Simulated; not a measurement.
A crystal relaxed with r2SCAN has space group R-3m:H (No. 166) and a = 4.186 Å, c = 20.834 Å.

```
atom  site       x       y       z
  Na    3a  0.0000  0.0000  0.0000
   K    3b  0.6667  0.3333  0.8333
  Xx    6c  0.3333  0.6667  0.9260
```

The r2SCAN gap is direct at Γ: 5.79 eV. With PBE the gap is 5.10 eV and direct, at Γ. Meshes: r2SCAN 8×8×8, PBE 8×8×8. r2SCAN's ε∞ is 2.3 along x and y, 2.4 along z.

Q: Which element is Xx?
A. H
B. Cl
C. Br
D. I

A: B. Xx is Cl: KNaCl2 as one 4-atom ordering (R-3m) on the rocksalt lattice. Around Na lie 6 Cl at 2.87 Å; around K lie 6 Cl at 3.09 Å; around Cl lie 3 Na at 2.87 Å and 3 K at 3.09 Å.

Spin-unpolarised throughout. Whether this structure exists isn't addressed.

Timing: 5 timed runs behind this (inputs of 4 atoms) needed 28 s to 6.7 min of wall time each (median 53 s), on 2 threads (processor not recorded). The program was a development build.
